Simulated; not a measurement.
Theory: DFT PBE, scalar-relativistic, plane waves, PAW. Settings: cutoff 420 eV, Γ-centred meshes spaced at most about 0.3 Å⁻¹, and about 0.25 Å⁻¹ or finer for metals (2π included), Gaussian smearing. No spin polarisation in the final relaxations.

Temperature and zero-point effects are left out.

Two relaxed structures of ZnGe2N2:

A.

```
Zn Ge N
1.0
     1.40542   -9.35283    0.00000
     1.40542    9.35283    0.00000
     0.00000    0.00000    2.86437
Zn Ge N
1 2 2
Direct
  0.00000 0.00000 0.00000
  0.82318 0.17682 0.00000
  0.17682 0.82318 0.00000
  0.65372 0.34628 0.50000
  0.34628 0.65372 0.50000
```

B.

```
Zn Ge N
1.0
    -1.93222    1.93222    4.30662
     1.93222   -1.93222    4.30662
     1.93222    1.93222   -4.30662
Zn Ge N
1 2 2
Cartesian
  0.0000 0.0000 4.3066
  0.0000 0.0000 1.3950
  0.0000 0.0000 7.2182
  0.0000 1.9322 2.1533
  1.9322 0.0000 2.1533
```

**Question.** Which form is favoured at zero pressure, and by what margin per atom?

**Answer.** B is lower, by 133 meV/atom. A has space group Cmmm (No. 65), 15.1 Å³/atom and no gap on its mesh; B has space group I4/mmm (No. 139), 12.9 Å³/atom and no gap. The shortest distance is 2.05 Å (Ge–N) in A and 2.08 Å (Ge–N) in B. Even the lower one lies +0.63 eV/atom against the reference forms of the elements (uncorrected), so neither is stable at this level. In A, Zn is surrounded by 4 Zn at 2.81–2.86 Å; Ge is surrounded by 4 N at 2.05 Å; around N lie 4 Ge at 2.05 Å. In B, around Zn lie 8 N at 2.89 Å and 10 Ge at 2.91–3.07 Å; Ge has 4 N at 2.08 Å, 1 Ge at 2.79 Å and 5 Zn at 2.91–3.07 Å; N has 4 Ge at 2.08 Å, 4 N at 2.73 Å and 4 Zn at 2.89 Å. Both come from invented guesses. A third cell relaxed alike, in C2, lies 0.32 eV/atom below the lower of the two.

No dispersion correction is applied, so the spacing and binding between layers, chains or molecules are poorly described (Cmmm), and this can change margins and order among such cells. The zero gap of Cmmm, I4/mmm may come from the functional, which often closes small gaps. Cells relaxed within their symmetry can be saddle points.

Cost: 3 of the runs behind this (PBE cell relaxation; inputs of 5 atoms) took 36 s to 8.1 min of wall time each, on one thread of Intel Xeon Platinum 8488C (Sapphire Rapids). Launch command: `dft run input.yaml --threads 1 --pin off --max-ram 2560MiB --backend cpu --events-out ev --progress --plain --runs-dir out`. The hosts were shared, so the times are rough. The program was a development build.
